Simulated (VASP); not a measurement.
# CaS3 (Pmmm) in VASP: further runs

The runs below take CaS3 through single point, with PBE.

All numbers are computed with VASP 6.6.1; they aren't measurements. Logs are shortened: lines on timing, memory, paths and dates and some standing lists are left out, and cuts for length are marked.

### 1 Starting point

The structure is orthorhombic, space group Pmmm (No. 47). Conventional cell: a = 3.716 Å, b = 4.543 Å, c = 5.341 Å, α = 90.00°, β = 90.00°, γ = 90.00°. Ca (site symmetry mmm) has 4 S at 2.93 Å as nearest neighbours. S (site symmetry m2m) is surrounded by 1 S at 1.99 Å. S (site symmetry mmm) is surrounded by 4 Ca at 2.93 Å and 4 S at 2.96 Å.

The cell was built by a generator and needn't be a form met in nature.

### 2 Single point, PBE

Contents of INCAR:

```
SYSTEM = CaS3
PREC = Accurate
ENCUT = 520
EDIFF = 1E-6
ISMEAR = 0
SIGMA = 0.1
LREAL = .FALSE.
LASPH = .TRUE.
NELM = 100
ALGO = Fast
ISIF = 2
LWAVE = .FALSE.
LCHARG = .FALSE.
GGA = PE
NBANDS = 22
```

Contents of KPOINTS:

```
Automatic mesh
0
G
  12 10 10
  0 0 0
```

Contents of POSCAR:

```
CaS3
1.0
    3.7157926098      0.0000000000      0.0000000000
    0.0000000000      4.5427591454      0.0000000000
    0.0000000000      0.0000000000      5.3406311231
Ca S
1 3
Direct
    0.5000000000      0.5000000000      0.5000000000
    0.0000000000      0.7186989420      0.0000000000
    0.0000000000      0.2813010580      0.0000000000
    0.0000000000      0.0000000000      0.5000000000
```

Potentials or basis: VASP PAW PBE potentials, release 64 (Ca_sv, S).

Run with:

```console
cat potpaw_PBE.64/Ca_sv/POTCAR potpaw_PBE.64/S/POTCAR > POTCAR
mpirun -np 1 vasp_std > vasp.out
```

OUTCAR:

```text
SYSTEM = CaS3
   PREC = Accurate
   ENCUT = 520
   EDIFF = 1E-6
   ISMEAR = 0
   LREAL = .FALSE.
   LASPH = .TRUE.
   NELM = 100
   ISIF = 2
   GGA = PE

 ion  position               nearest neighbor table
   1  0.500  0.500  0.500-   4 2.93   4 2.93   4 2.93   4 2.93
   2  0.000  0.719  0.000-   3 1.99   3 2.56
   3  0.000  0.281  0.000-   2 1.99   2 2.56
   4  0.000  0.000  0.500-   1 2.93   1 2.93   1 2.93   1 2.93

  LATTYP: Found a simple orthorhombic cell.
 ALAT       =     3.7157926098
 B/A-ratio  =     1.2225545455
 C/A-ratio  =     1.4372791175

  Lattice vectors:

 A1 = (   3.7157926098,   0.0000000000,   0.0000000000)
 A2 = (   0.0000000000,   4.5427591454,   0.0000000000)
 A3 = (   0.0000000000,   0.0000000000,   5.3406311231)

Analysis of symmetry for initial positions (statically):
=====================================================================
 Subroutine PRICEL returns:
 Original cell was already a primitive cell.

 Routine SETGRP: Setting up the symmetry group for a
 simple orthorhombic supercell.

 Subroutine GETGRP returns: Found  8 space group operations
 (whereof  8 operations were pure point group operations)
 out of a pool of  8 trial point group operations.

The static configuration has the point symmetry D_2h.

Analysis of symmetry for dynamics (positions and initial velocities):
=====================================================================
 Subroutine PRICEL returns:
 Original cell was already a primitive cell.

 Routine SETGRP: Setting up the symmetry group for a
 simple orthorhombic supercell.

 Subroutine GETGRP returns: Found  8 space group operations
 (whereof  8 operations were pure point group operations)
 out of a pool of  8 trial point group operations.

The dynamic configuration has the point symmetry D_2h.

 Subroutine INISYM returns: Found  8 space group operations
 (whereof  8 operations are pure point group operations),
 and found     1 'primitive' translations

----------------------------------------------------------------------------------------

                                     Primitive cell

  volume of cell :      90.1496

  direct lattice vectors                    reciprocal lattice vectors
     3.715792610  0.000000000  0.000000000     0.269121586  0.000000000  0.000000000
     0.000000000  4.542759145  0.000000000     0.000000000  0.220130535  0.000000000
     0.000000000  0.000000000  5.340631123     0.000000000  0.000000000  0.187243788

  length of vectors
     3.715792610  4.542759145  5.340631123     0.269121586  0.220130535  0.187243788

  position of ions in fractional coordinates (direct lattice)
     0.500000000  0.500000000  0.500000000
     0.000000000  0.718698942  0.000000000
     0.000000000  0.281301058  0.000000000
     0.000000000  0.000000000  0.500000000

  ion indices of the primitive-cell ions
   primitive index   ion index
                 1           1
                 2           2
                 3           3
                 4           4

----------------------------------------------------------------------------------------

 KPOINTS: Automatic mesh

Automatic generation of k-mesh.
 Grid dimensions read from file:
 generate k-points for:   12   10   10

 Generating k-lattice:

  Cartesian coordinates                     Fractional coordinates (reciprocal lattice)
     0.022426799  0.000000000  0.000000000     0.083333333  0.000000000  0.000000000
     0.000000000  0.022013053  0.000000000     0.000000000  0.100000000  0.000000000
     0.000000000  0.000000000  0.018724379     0.000000000  0.000000000  0.100000000

  Length of vectors
     0.022426799  0.022013053  0.018724379

  Shift w.r.t. Gamma in fractional coordinates (k-lattice)
     0.000000000  0.000000000  0.000000000

 Subroutine IBZKPT returns following result:
 ===========================================

 Found    252 irreducible k-points:

 Following reciprocal coordinates:
            Coordinates               Weight
  0.000000  0.000000  0.000000      1.000000
  0.083333  0.000000  0.000000      2.000000
  0.166667  0.000000  0.000000      2.000000
  0.250000  0.000000  0.000000      2.000000
  0.333333  0.000000  0.000000      2.000000
  0.416667  0.000000  0.000000      2.000000
[... 16 lines left out ...]
  0.083333  0.300000  0.000000      4.000000
  0.166667  0.300000  0.000000      4.000000
 [... further k-points ...]
   k-points           NKPTS =    252   k-points in BZ     NKDIM =    252   number of bands    NBANDS=     22
   number of dos      NEDOS =    301   number of ions     NIONS =      4
   total plane-waves  NPLWV =  40320
   dimension x,y,z NGX =    28 NGY =   36 NGZ =   40
   dimension x,y,z NGXF=    56 NGYF=   72 NGZF=   80
   ions per type =               1   3
   NGX,Y,Z   is equivalent  to a cutoff of  12.53, 13.17, 12.45 a.u.
   NGXF,Y,Z  is equivalent  to a cutoff of  25.05, 26.35, 24.90 a.u.
 SYSTEM =  CaS3
   PREC   = accura    normal or accurate (medium, high low for compatibility)
   ISTART =      0    job   : 0-new  1-cont  2-samecut
   ICHARG =      2    charge: 1-file 2-atom 10-const
   ISPIN  =      1    spin polarized calculation?
   LNONCOLLINEAR =      F non collinear calculations
   LSORBIT =      F    spin-orbit coupling
   LASPH  =      T    aspherical Exc in radial PAW
   ENCUT  =  520.0 eV  38.22 Ry    6.18 a.u.   6.91  8.45  9.93*2*pi/ulx,y,z
   NELM   =    100;   NELMIN=  2; NELMDL= -5     # of ELM steps
   EDIFF  = 0.1E-05   stopping-criterion for ELM
   LREAL  =      F    real-space projection
   EDIFFG = 0.1E-04   stopping-criterion for IOM
   NSW    =      0    number of steps for IOM
   IBRION =     -1    ionic relax: 0-MD 1-quasi-New 2-CG
   NFREE  =      0    steps in history (QN), initial steepest desc. (CG)
   ISIF   =      2    stress and relaxation
   ISYM   =      2    0-nonsym 1-usesym 2-fastsym
   POTIM  = 0.5000    time-step for ionic-motion
   TEBEG  =    0.0;   TEEND  =   0.0 temperature during run
   PSTRESS=    0.0 pullay stress
   NELECT =      28.0000    total number of electrons
   NUPDOWN=      -1.0000    fix difference up-down
   EMIN   =  10.00;   EMAX   =-10.00  energy-range for DOS
   EFERMI =   0.00;   METHOD = LEGACY
   ISMEAR =     0;   SIGMA  =   0.10  broadening in eV -4-tet -1-fermi 0-gaus
   EFERMI_NEDOS =   21; number of points for ismear=-14 and -15
   IALGO  =     68    algorithm
   IMIX   =      4    mixing-type and parameters
     AMIX     =   0.40;   BMIX     =  1.00
     AMIX_MAG =   1.60;   BMIX_MAG =  1.00
  volume/ion in A,a.u.               =      22.54       152.09
  Fermi-wavevector in a.u.,A,eV,Ry     =   1.108680  2.095102 16.723895  1.229172
  Thomas-Fermi vector in A             =   2.245210
   LORBIT       =      0    0 simple, 1 ext, 2 COOP (PROOUT), +10 PAW based schemes
   GGA     = PE    functional components
   LHFCALC =     F    Hartree Fock is set to
   AEXX    =    0.0000 exact exchange contribution
   IVDW    =     0    specifies the selected vdW correction
   LEPSILON=     F    determine dielectric tensor
   LRPA    =     F    only Hartree local field effects (RPA)
 non-spin polarized calculation
 RMM-DIIS sequential band-by-band and
 Gauss-broadening in eV      SIGMA  =   0.10
  energy-cutoff  :      520.00
  volume of cell :       90.15
 maximum number of plane-waves:      2456
 NGX is ok and might be reduce to    28
   NGX = 13   NGY = 17   NGZ = 19

 number of electron      27.9999999 magnetization

 Free energy of the ion-electron system (eV)
  ---------------------------------------------------
  ext. energy  EPLUGINS =         0.00000000
  ---------------------------------------------------
  free energy    TOTEN  =       -16.66306827 eV

  energy without entropy =      -16.65734729  energy(sigma->0) =      -16.66020778

 E-fermi :   4.2658     XC(G=0):  -9.2717

 val. band max:        4.2524565685   @ k =   0.3333   0.3000   0.4000
 cond. band min:       4.2681769059   @ k =   0.0833   0.3000   0.1000
 fundamental gap:      0.0157203374
 Fermi energy:         4.2658148923

 k-point     1 :       0.0000    0.0000    0.0000
  band No.  band energies     occupation
      1     -37.1541      2.00000
      2     -18.2060      2.00000
      3     -18.1173      2.00000
      4     -18.0433      2.00000
      5     -11.8870      2.00000
      6      -7.7883      2.00000
[... 14 lines left out ...]
     21       8.6814      0.00000
     22      11.2753      0.00000

 k-point     2 :       0.0833    0.0000    0.0000
  band No.  band energies     occupation
      1     -37.1535      2.00000
      2     -18.2050      2.00000
      3     -18.1272      2.00000
      4     -18.0420      2.00000
      5     -11.8706      2.00000
      6      -7.7628      2.00000
[... 14 lines left out ...]
     21       8.6383      0.00000
     22      11.3577      0.00000

 k-point     3 :       0.1667    0.0000    0.0000
  band No.  band energies     occupation
      1     -37.1518      2.00000
      2     -18.2021      2.00000
      3     -18.1540      2.00000
      4     -18.0383      2.00000
      5     -11.8253      2.00000
      6      -7.6916      2.00000
[... 14 lines left out ...]
     21       8.7840      0.00000
     22      10.7829      0.00000
[... 476 lines left out ...]
 k-point    23 :       0.0833    0.3000    0.0000
  band No.  band energies     occupation
      1     -37.1530      2.00000
      2     -18.2040      2.00000
      3     -18.1253      2.00000
      4     -18.0624      2.00000
      5     -11.5105      2.00000
      6      -8.2957      2.00000
[... 14 lines left out ...]
     21       8.6635      0.00000
     22       9.6954      0.00000

 k-point    24 :       0.1667    0.3000    0.0000
  band No.  band energies     occupation
      1     -37.1513      2.00000
      2     -18.2012      2.00000
      3     -18.1511      2.00000
      4     -18.0572      2.00000
      5     -11.4680      2.00000
      6      -8.2565      2.00000
[... 14 lines left out ...]
     21       8.4862      0.00000
     22      10.3781      0.00000

 [... further k-points ...]

------------------------ aborting loop because EDIFF is reached ----------------------------------------

  FORCE on cell =-STRESS in cart. coord.  units (eV):
  Direction    XX          YY          ZZ          XY          YZ          ZX
  --------------------------------------------------------------------------------------
  -------------------------------------------------------------------------------------
  Total        0.0164268     -0.2495768     -0.0249727     -0.0000000      0.0000000      0.0000000
  in kB        0.2919437     -4.4355869     -0.4438257     -0.0000000      0.0000000      0.0000000
  external PRESSURE =      -1.5291563 kB  Pullay stress =       0.0000000 kB

 VOLUME and BASIS-vectors are now :
 -----------------------------------------------------------------------------
  energy-cutoff  :      520.00
  volume of cell :       90.15
      direct lattice vectors                 reciprocal lattice vectors
     3.715792610  0.000000000  0.000000000     0.269121586  0.000000000  0.000000000
     0.000000000  4.542759145  0.000000000     0.000000000  0.220130535  0.000000000
     0.000000000  0.000000000  5.340631123     0.000000000  0.000000000  0.187243788

 POSITION                                       TOTAL-FORCE (eV/Angst)
 -----------------------------------------------------------------------------------
      1.85790      2.27138      2.67032        -0.000000      0.000000      0.000000
      0.00000      3.26488      0.00000         0.000000     -0.185080      0.000000
      0.00000      1.27788      0.00000        -0.000000      0.185080      0.000000
      0.00000      0.00000      2.67032        -0.000000      0.000000      0.000000
 -----------------------------------------------------------------------------------
    total drift:                                0.000000      0.000000      0.000000

  FREE ENERGIE OF THE ION-ELECTRON SYSTEM (eV)
  ---------------------------------------------------
  free  energy   TOTEN  =       -16.6630682750 eV

  energy  without entropy=      -16.6573472949  energy(sigma->0) =      -16.66020778
```

Run time: 3.7 min. Hardware: 1 thread of Intel Xeon 6975P-C (Granite Rapids), shared host; peak memory 0.52 GiB.

Results:

| Quantity | Value |
| --- | --- |
| Free energy | -16.6631 eV |
| Pressure | -0.2 GPa |
| Largest force | 0.185 eV/Å |
| Band gap on the k mesh | none (metal or under the smearing width) |

Forces in eV/Å, atoms in the order of the input:
```
Ca   0.000  0.000  0.000
S    0.000 -0.185  0.000
S    0.000  0.185  0.000
S    0.000  0.000  0.000
```

Stress tensor (GPa, compression positive):
```
 0.03  0.00  0.00
 0.00 -0.44  0.00
 0.00  0.00 -0.04
```

Levels at points of the mesh, in eV from the Fermi level:
| k point | band 12 | band 13 | band 14 | band 15 | band 16 | band 17 |
| --- | --- | --- | --- | --- | --- | --- |
| (0.00, 0.00, 0.00) | -1.00 | -0.76 | -0.42 | 0.68 | 1.13 | 2.15 |
| (0.50, 0.00, 0.00) | -2.67 | -0.71 | -0.53 | -0.20 | 3.63 | 3.68 |
| (0.00, 0.50, 0.00) | -2.21 | -1.85 | -0.11 | 1.27 | 1.97 | 2.85 |
| (0.50, 0.50, 0.00) | -3.18 | -1.80 | -1.53 | 1.40 | 2.10 | 2.60 |
| (0.00, 0.00, 0.50) | -1.36 | -0.98 | 0.77 | 0.99 | 1.48 | 3.52 |
| (0.50, 0.00, 0.50) | -3.52 | -1.26 | -0.82 | 0.97 | 2.79 | 3.38 |
| (0.00, 0.50, 0.50) | -1.62 | -1.52 | -1.47 | -0.70 | 1.26 | 3.09 |
| (0.50, 0.50, 0.50) | -2.39 | -1.25 | -1.20 | -1.08 | 1.64 | 2.47 |

### 3 Single point, PBE

Contents of INCAR:

```
PREC = Accurate
ENCUT = 520
EDIFF = 1E-7
ISMEAR = 0
SIGMA = 0.1
LREAL = False
LASPH = True
NELM = 100
ALGO = Fast
ISIF = 2
LWAVE = False
LCHARG = False
GGA = PE
NBANDS = 22
```

Contents of KPOINTS:

```
regular mesh
0
Gamma
  12 10 10
```

POSCAR is that of step 2.

Potentials or basis: VASP PAW PBE potentials, release 64 (Ca_sv, S).

Run with:

```console
cat potpaw_PBE.64/Ca_sv/POTCAR potpaw_PBE.64/S/POTCAR > POTCAR
mpirun -np 1 vasp_std > vasp.out
```

Wall time 5.2 min (1 thread of Intel Xeon 6975P-C (Granite Rapids), shared host); peak memory 0.52 GiB.

It converged, with:

```yaml
Free_energy: -16.6631 eV
Pressure: -0.2 GPa
Largest_force: 0.185 eV/Å
Band_gap_on_the_k_mesh: none (metal or under the smearing width)
```

Forces on the atoms (eV/Å):
```
Ca   0.000  0.000  0.000
S    0.000 -0.185  0.000
S    0.000  0.185  0.000
S    0.000  0.000  0.000
```

Stress tensor (GPa, compression positive):
```
 0.03  0.00  0.00
 0.00 -0.45  0.00
 0.00  0.00 -0.05
```

Levels at points of the mesh, in eV from the Fermi level:
```tsv
k point	band 12	band 13	band 14	band 15	band 16	band 17
(0.00, 0.00, 0.00)	-1.00	-0.76	-0.42	0.68	1.13	2.15
(0.50, 0.00, 0.00)	-2.67	-0.71	-0.53	-0.20	3.63	3.68
(0.00, 0.50, 0.00)	-2.21	-1.85	-0.11	1.27	1.97	2.85
(0.50, 0.50, 0.00)	-3.18	-1.80	-1.53	1.40	2.10	2.60
(0.00, 0.00, 0.50)	-1.36	-0.98	0.77	0.99	1.48	3.52
(0.50, 0.00, 0.50)	-3.52	-1.25	-0.82	0.97	2.79	3.37
(0.00, 0.50, 0.50)	-1.62	-1.52	-1.47	-0.70	1.26	3.09
(0.50, 0.50, 0.50)	-2.39	-1.25	-1.20	-1.08	1.64	2.47
```

### 4 Single point, PBE

This run uses another cell than the first one, of 9.46 Å³/atom, 0.420 times its volume.

Contents of INCAR:

```
  ALGO = Normal
  EDIFF = 1E-6
  ENCUT = 520
  GGA = PE
  ISIF = 2
  ISMEAR = 0
  LASPH = T
  LCHARG = T
  LELF = T
  LREAL = F
  LVHAR = T
  LWAVE = F
  NBANDS = 22
  NELM = 60
  PREC = Accurate
  SIGMA = 0.1
```

Contents of KPOINTS:

```
k-points
0
Gamma
  8 4 4
```

Contents of POSCAR:

```
CaS3
1.0
    2.2266557400      0.0000000000      0.0000000000
    0.0000000000      3.7446049400      0.0000000000
    0.0000000000      0.0000000000      4.5403922300
Ca S
1 3
Direct
    0.5000000000      0.5000000000      0.5000000000
    0.0000000000      0.0000000000      0.2558544800
    0.0000000000      0.0000000000      0.7441455200
    0.0000000000      0.5000000000      0.0000000000
```

Run with:

```console
cat potpaw_PBE.64/Ca_sv/POTCAR potpaw_PBE.64/S/POTCAR > POTCAR
mpirun -np 1 vasp_std > vasp.out
```

It took 20 s on 1 thread of Intel Xeon 6975P-C (Granite Rapids), shared host; peak memory 0.16 GiB.

Results (log left out):

```
Free energy            : -2.5916 eV
Pressure               : 163.5 GPa
Largest force          : 0.107 eV/Å
Band gap on the k mesh : none (metal or under the smearing width)
```

Forces in eV/Å, atoms in the order of the input:
```
Ca   0.000  0.000  0.000
S    0.000  0.000  0.107
S    0.000  0.000 -0.107
S    0.000  0.000  0.000
```

Stress tensor (GPa, compression positive):
```
152.32   0.00   0.00
  0.00 185.98   0.00
  0.00   0.00 152.20
```

Levels at points of the mesh, in eV from the Fermi level:
| k point | band 10 | band 11 | band 12 | band 13 | band 14 | band 15 | band 16 | band 17 | band 18 | band 19 |
| --- | --- | --- | --- | --- | --- | --- | --- | --- | --- | --- |
| (0.00, 0.00, 0.00) | -7.91 | -5.20 | -0.33 | -0.13 | 1.98 | 2.20 | 2.96 | 5.16 | 6.32 | 6.42 |
| (0.50, 0.00, 0.00) | -9.03 | -8.37 | -5.82 | -3.33 | -2.74 | -2.57 | 0.13 | 0.39 | 1.13 | 3.19 |
| (0.00, 0.50, 0.00) | -6.09 | -1.16 | 0.50 | 1.39 | 1.54 | 2.51 | 2.97 | 3.55 | 4.05 | 4.45 |
| (0.50, 0.50, 0.00) | -10.11 | -9.21 | -9.10 | -0.91 | -0.78 | 1.78 | 2.42 | 2.95 | 4.75 | 4.90 |
| (0.00, 0.00, 0.50) | -6.36 | -5.26 | -3.58 | -0.64 | 0.48 | 2.14 | 4.42 | 5.30 | 6.97 | 7.51 |
| (0.50, 0.00, 0.50) | -7.74 | -7.25 | -7.11 | -5.48 | -3.75 | -1.35 | -0.03 | 1.49 | 3.81 | 4.05 |
| (0.00, 0.50, 0.50) | -6.40 | -3.29 | -3.27 | -1.42 | 0.64 | 3.32 | 3.77 | 4.44 | 5.65 | 5.93 |
| (0.50, 0.50, 0.50) | -9.66 | -7.19 | -2.96 | -2.20 | -1.31 | -0.78 | 2.11 | 2.65 | 2.79 | 2.92 |

Caveat: the k mesh is coarse (spacing up to 0.42 Å⁻¹), so the values aren't converged; the pressure on the cell as given is tens of GPa.
